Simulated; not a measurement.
Method: DFT PBE, scalar-relativistic, plane waves, PAW. Cutoff 420 eV, Γ-centred meshes of about 0.25 Å⁻¹ or finer for metals and 0.3 Å⁻¹ for insulators (2π included), Gaussian smearing. No spin polarisation.

These are static total energies at zero pressure.

Compare these two cells of B2P3, each relaxed at this level.

1. Space group P3m1 (No. 156), trigonal, a = 3.260 Å, c = 13.665 Å. Around B on its first site lie 4 P at 1.97–1.99 Å; B on its second site has 4 P at 1.97–2.00 Å; B on its third site has 4 P at 1.97–1.99 Å; around B on its fourth site lie 4 P at 1.97–1.99 Å; P on its first site is surrounded by 1 B at 1.97 Å and 3 P at 2.22 Å; 5 more sites not described.

2. Space group P-3m1 (No. 164), trigonal, a = 3.216 Å, c = 14.178 Å. B on its first site is surrounded by 4 P at 1.97–2.00 Å; B on its second site has 4 P at 1.96–1.98 Å; P on its first site has 1 B at 2.00 Å and 3 P at 2.25 Å; P on its second site has 4 B at 1.97–1.98 Å; around P on its third site lie 3 B at 1.96 Å.

Task: Which arrangement of the elements on these sites is preferred, and by what margin?

Result: Cell 1 is lower, by 157 meV/atom. The two share one framework of sites and differ in which element sits where. Cell 1 has space group P3m1 (No. 156), 12.6 Å³/atom and no gap on its mesh; cell 2 has space group P-3m1 (No. 164), 12.7 Å³/atom and no gap. Counting P atoms around B (those within 1.25 times the shortest such distance or 1.15 times the sum of covalent radii, 1.27 where that leaves under three), cell 1 and cell 2 both have B 4. Cell 1 and cell 2 both hold P–P nets. Both come from trial cells of a structure search.

No dispersion correction is applied, so the spacing and binding between layers, chains or molecules are poorly described (P3m1, P-3m1), and this can change margins and order among such cells. With atoms moved at random, cell 1 came back. Cell 2 had no clear such test and can be a saddle point.

Wall times, where recorded: PBE cell relaxation (2 runs, 10 atoms), 98 s to 1.9 min each on one thread of Intel Xeon Platinum 8488C (Sapphire Rapids); PBE phonon run, 6.4 min on 3 threads of Intel Xeon Platinum 8259CL (Skylake/Cascade Lake). Launch command of the longest: `dft run input.yaml --threads 3 --pin off --max-ram 7680MiB --backend cpu --events-out ev --progress --plain --runs-dir out`. Each time covers all that its run computed. The hosts were shared with other jobs. The program was a development build.
